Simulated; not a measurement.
# Al3C2: before and after

Method: DFT PBE, scalar-relativistic, plane waves, PAW. All cells share a 420 eV cutoff and Γ-centred k meshes spaced at most 0.3 Å⁻¹ (0.19 for metals, 2π included).

The start was the Ni3S2 type (R32, No. 155), relaxed within its symmetry. A cell of 5 atoms (1 times the primitive one) was then disturbed at random, relaxed without symmetry and relaxed once more on a fine mesh. The k mesh leaves about 4 meV/atom of noise in metals.

Before:

Space group R32:H (No. 155). a = 5.137 Å, b = 5.137 Å, c = 7.735 Å, α = 90.00°, β = 90.00°, γ = 120.00°
```csv
atom,site,symmetry,x,y,z
Al,9e,.2,0.3333,0.3577,0.1667
C,6c,3.,0.3333,0.6667,0.9649
```

After:

```cif
data_structure
_symmetry_space_group_name_H-M 'C2'
_symmetry_Int_Tables_number 5
_cell_length_a 5.2032
_cell_length_b 4.6955
_cell_length_c 5.1956
_cell_angle_alpha 90.000
_cell_angle_beta 103.888
_cell_angle_gamma 90.000
_cell_volume 123.23
loop_
_atom_site_label
_atom_site_type_symbol
_atom_site_symmetry_multiplicity
_atom_site_Wyckoff_symbol
_atom_site_fract_x
_atom_site_fract_y
_atom_site_fract_z
_atom_site_occupancy
Al1 Al 2 b 0.00000 0.21490 0.50000 1
Al2 Al 4 c 0.17493 0.64714 0.87334 1
C1 C 4 c 0.19192 0.49540 0.26556 1
```

**Question.** Is this a distortion of the same structure or a reconstruction, and what lowers the energy?

**Answer.** A reconstruction, from R32 (No. 155) to C2 (No. 5). Each Al has on average 4.7 Al contacts in place of 8, shorter on average (2.87 → 2.76 Å).

**Question.** What does it gain?

**Answer.** 126 meV/atom, with the volume going from 11.78 to 12.32 Å³/atom. Against the elements the energy goes from 0.40 to 0.28 eV/atom, so the compound stays hypothetical.

Cost: 4 runs of about 13 core-minutes in all, on Intel Xeon Processor @ 2.50GHz (Skylake/Cascade Lake) (shared hosts).